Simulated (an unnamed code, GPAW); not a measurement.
ZnSiP₂: PBE in single-zeta orbitals, run from Python

These are simulated results from GPAW 26.7.0, not measurements. The cell was built from a prototype and was relaxed with r2SCAN in plane waves (unnamed code). It may be hypothetical. All runs are without spin polarisation.

It is tetragonal, P-4m2 (No. 115); a = 3.722 Å, c = 5.448 Å in the conventional setting, 18.87 Å³ an atom. Around Zn lie 4 P at 2.33 Å; around P lie 2 Si at 2.28 Å and 2 Zn at 2.33 Å; around Si lie 4 P at 2.28 Å.

The basis is minimal: single zeta, one radial function for each shell that the log's basis lists. It describes the filled bands fairly and the empty ones poorly.

The script, run.py:

```python
import json
from ase import Atoms
from gpaw import GPAW, PW, FermiDirac

atoms = Atoms(['Zn', 'P', 'Si', 'P'],
              cell=[[3.721838, -0.0, -0.0], [-0.0, 3.721838, -0.0], [-0.0, -0.0, 5.447982]],
              scaled_positions=[[0.0, 0.0, 0.0], [0.0, 0.5, 0.257723], [0.5, 0.5, 0.5], [0.5, 0.0, 0.742277]],
              pbc=True)
calc = GPAW(mode='lcao', basis='sz(dzp)', h=0.2, xc='PBE', kpts={'size': (4, 4, 4), 'gamma': True},
            occupations=FermiDirac(0.02), maxiter=100, legacy_gpaw=True, txt='gpaw.txt')
atoms.calc = calc
res = {'energy': atoms.get_potential_energy(force_consistent=True)}
res['electrons'] = calc.get_number_of_electrons()
res['k'] = calc.get_ibz_k_points().tolist()
res['levels'] = [calc.get_eigenvalues(kpt=i).tolist() for i in range(len(res['k']))]
points = [[0.0, 0.0, 0.0], [0.0, 0.5, 0.0], [0.5, 0.5, 0.0], [0.0, 0.0, 0.5], [0.0, 0.5, 0.5], [0.5, 0.5, 0.5], [0.0, 0.0, 0.169271]]
bands = calc.fixed_density(kpts=points, symmetry='off', txt='bands.txt')
res['points'] = [bands.get_eigenvalues(kpt=i).tolist() for i in range(len(points))]
json.dump(res, open('results.json', 'w'))
print('free energy (eV):', round(res['energy'], 5))
```

Command: `python run.py`.

The log gpaw.txt, trimmed of paths, versions and times, then the last line on the terminal. An iter line gives the energy in eV and the logarithms of the changes of orbitals (plane waves alone) and density (c: converged):

```
___ ___ ___ _ _ _
 |   |   |_  | | | |

 | | | | | . | | | |

 |__ |  _|___|_____|  26.7.0
 |___|_|

Input parameters:
  basis: sz(dzp)
  h: 0.2
  kpts: {gamma: True,
         size: (4, 4, 4)}
  maxiter: 100
  mode: lcao
  occupations: {fixmagmom: False,
                name: fermi-dirac,
                width: 0.02}
  xc: PBE

System changes: positions, numbers, cell, pbc, initial_charges, initial_magmoms

Initialize ...

species:
  Zn:
    name:    Zinc
    Z:       30.0
    valence: 12
    core:    18
    charge:  0.0  # [|e|]
    compensation charges:
      type: gauss
      rc: 0.37  # [Å]
      lmax: 2
    cutoffs:
      filter: 2.14  # [Å]
      core: 2.28  # [Å]
    projectors
    | kind |    occ | energy [eV] | rcut [Å] |

    |------|--------|-------------|----------|

    |   4s |  2.000 |      -5.977 |    1.286 |

    |   4p |  0.000 |      -1.117 |    1.270 |

    |   3d | 10.000 |     -10.142 |    1.180 |

    |    s |        |      21.234 |    1.286 |

    |    p |        |      26.095 |    1.270 |

    |    d |        |      17.070 |    1.180 |

    LCAO basis set for Zn:
      Name: sz(dzp)
      Number of radial functions: 3
      Number of spherical harmonics: 9
        l=0, rc=8.1562 Bohr: 4s-sz confined orbital
        l=1, rc=12.4062 Bohr: 4p-sz confined orbital
        l=2, rc=4.3594 Bohr: 3d-sz confined orbital
      Number of RI-basis functions 0

  P:
    name:    Phosphorus
    Z:       15.0
    valence: 5
    core:    10
    charge:  0.0  # [|e|]
    compensation charges:
      type: gauss
      rc: 0.30  # [Å]
      lmax: 2
    cutoffs:
      filter: 1.69  # [Å]
      core: 1.81  # [Å]
    projectors
    | kind |    occ | energy [eV] | rcut [Å] |

    |------|--------|-------------|----------|

    |   3s |  2.000 |     -13.968 |    0.953 |

    |   3p |  3.000 |      -5.506 |    0.953 |

    |    s |        |      13.244 |    0.953 |

    |    p |        |      21.705 |    0.953 |

    |    d |        |       0.000 |    0.953 |

    LCAO basis set for P:
      Name: sz(dzp)
      Number of radial functions: 2
      Number of spherical harmonics: 4
        l=0, rc=6.0938 Bohr: 3s-sz confined orbital
        l=1, rc=7.7031 Bohr: 3p-sz confined orbital
      Number of RI-basis functions 0

  Si:
    name:    Silicon
    Z:       14.0
    valence: 4
    core:    10
    charge:  0.0  # [|e|]
    compensation charges:
      type: gauss
      rc: 0.33  # [Å]
      lmax: 2
    cutoffs:
      filter: 1.86  # [Å]
      core: 2.06  # [Å]
    projectors
    | kind |    occ | energy [eV] | rcut [Å] |

    |------|--------|-------------|----------|

    |   3s |  2.000 |     -10.812 |    1.058 |

    |   3p |  2.000 |      -4.081 |    1.058 |

    |    s |        |      16.399 |    1.058 |

    |    p |        |      23.130 |    1.058 |

    |    d |        |       0.000 |    1.058 |

    LCAO basis set for Si:
      Name: sz(dzp)
      Number of radial functions: 2
      Number of spherical harmonics: 4
        l=0, rc=6.8594 Bohr: 3s-sz confined orbital
        l=1, rc=9.0625 Bohr: 3p-sz confined orbital
      Number of RI-basis functions 0

Reference energy: -75353.498221  # eV

Spin-paired calculation

Convergence criteria:
 Maximum [total energy] change in last 3 cyles: 0.0005 eV / valence electron
 Maximum integral of absolute [dens]ity change: 0.0001 electrons / valence electron
 Maximum integral of absolute [eigenst]ate change: 4e-08 eV^2 / valence electron
 Maximum number of scf [iter]ations: 100
 (Square brackets indicate name in SCF output, whereas a 'c' in
 the SCF output indicates the quantity has converged.)

Symmetries present (total): 8

  ( 1  0  0)  ( 1  0  0)  ( 0  1  0)  ( 0  1  0)  ( 0 -1  0)  ( 0 -1  0)
  ( 0  1  0)  ( 0 -1  0)  ( 1  0  0)  (-1  0  0)  ( 1  0  0)  (-1  0  0)
  ( 0  0  1)  ( 0  0  1)  ( 0  0 -1)  ( 0  0 -1)  ( 0  0 -1)  ( 0  0 -1)

  (-1  0  0)  (-1  0  0)
  ( 0  1  0)  ( 0 -1  0)
  ( 0  0  1)  ( 0  0  1)

64 k-points: 4 x 4 x 4 Monkhorst-Pack grid + [1/8,1/8,1/8]
18 k-points in the irreducible part of the Brillouin zone
       k-points in crystal coordinates                weights
   0:     0.00000000    0.00000000    0.00000000          1/64
   1:     0.00000000    0.00000000    0.25000000          2/64
   2:     0.00000000    0.00000000    0.50000000          1/64
   3:     0.25000000    0.00000000    0.00000000          4/64
   4:     0.25000000    0.00000000    0.25000000          8/64
   5:     0.25000000    0.00000000    0.50000000          4/64
   6:     0.25000000    0.25000000    0.00000000          4/64
   7:     0.25000000    0.25000000    0.25000000          8/64
   8:     0.25000000    0.25000000    0.50000000          4/64
   9:     0.50000000    0.00000000    0.00000000          2/64
          ...
  17:     0.50000000    0.50000000    0.50000000          1/64

Wave functions: LCAO
  Diagonalizer: Serial LAPACK
  Atomic Correction: dense with blas
  Data-type: complex

Occupation numbers: Fermi-Dirac:
  width: 0.0200  # eV

Eigensolver
   LCAO using direct dense diagonalizer

Densities:
  Coarse grid: 20*20*28 grid
  Fine grid: 40*40*56 grid
  Total Charge: 0.000000

Density mixing:
  Method: separate
  Backend: msr1
  Linear mixing parameter: 0.05
  old densities: 10
  Width of damping distribution: 1.1
  Damping of long wavelength oscillations: 20

Hamiltonian:
  XC and Coulomb potentials evaluated on a 40*40*56 grid
  Using the PBE Exchange-Correlation functional
  Interpolation: tri-quintic (5. degree polynomial)
  Poisson solver: FastPoissonSolver using
    Stencil: 6*3+1=19 point O(h^6) finite-difference Laplacian
    FFT axes: [np.int64(0), np.int64(1), np.int64(2)]
    FST axes: []

XC parameters: PBE with 2 nearest neighbor stencil

Total number of cores used: 1

Number of atoms: 4
Number of atomic orbitals: 21
Number of bands in calculation: 20
Number of valence electrons: 26
Bands to converge: occupied

... initialized

Initializing position-dependent things.

Density initialized from atomic densities
   .--------.
  /|        |

 * |        |

 | |        |

 | |  PSi   |

 | |        |

 |P|        |

 | .--------.
 |/        /
 Zn-------*
Positions:
   0 Zn     0.000000    0.000000    0.000000    ( 0.0000,  0.0000,  0.0000)
   1 P      0.000000    1.860919    1.404070    ( 0.0000,  0.0000,  0.0000)
   2 Si     1.860919    1.860919    2.723991    ( 0.0000,  0.0000,  0.0000)
   3 P      1.860919    0.000000    4.043912    ( 0.0000,  0.0000,  0.0000)

Unit cell:
           periodic     x           y           z      points  spacing
  1. axis:    yes    3.721838   -0.000000   -0.000000    20     0.1861
  2. axis:    yes   -0.000000    3.721838   -0.000000    20     0.1861
  3. axis:    yes   -0.000000   -0.000000    5.447982    28     0.1946

  Lengths:   3.721838   3.721838   5.447982
  Angles:   90.000000  90.000000  90.000000

Effective grid spacing dv^(1/3) = 0.1889

iter:   1   -14.976727        c
iter:   2   -14.903614        c -1.14
iter:   3   -14.624418        c -1.18
iter:   4   -14.622230        c -1.82
iter:   5   -14.622117c       c -2.41
iter:   6   -14.622056c       c -3.36
iter:   7   -14.622050c       c -3.77
iter:   8   -14.622050c       c -4.56c

Converged after 8 iterations.

Energy contributions relative to reference atoms: (reference = -75353.498221)

Kinetic:        +35.978013
Potential:      -28.925421
External:        +0.000000
XC:             -21.739593
Entropy (-ST):   -0.000000
Local:           +0.064951
SIC:             +0.000000
--------------------------
Free energy:    -14.622050
Extrapolated:   -14.622050

Showing only first 2 kpts
 Kpt  Band  Eigenvalues  Occupancy
  0    11      5.85837    2.00000
  0    12      5.85837    2.00000
  0    13      6.97771    0.00000
  0    14      7.18423    0.00000

  1    11      5.20829    2.00000
  1    12      5.20829    2.00000
  1    13      7.12252    0.00000
  1    14      7.97156    0.00000

Fermi level: 6.26435

Gap: 0.805 eV
Transition (v -> c):
  (s=0, k=0, n=12, [0.00, 0.00, 0.00]) -> (s=0, k=11, n=13, [0.50, 0.00, 0.50])
Direct/indirect transitions are different
Direct gap: 1.119 eV
Transition at: (s=0, k=0, n=12, [0.00, 0.00, 0.00])

free energy (eV): -14.62205
```

The gap in the log is over the mesh alone; results.json adds the listed points. PBE in single-zeta orbitals gives a gap of 0.81 eV. On the same cell, plane-wave PBE (unnamed code, 8×8×6 k points and the special points) gives a gap of 0.77 eV and r2SCAN a gap of 0.99 eV; on shared hosts these took about 12 and 26 core-seconds on the 4-atom cell. Semilocal gaps usually lie below measured ones.
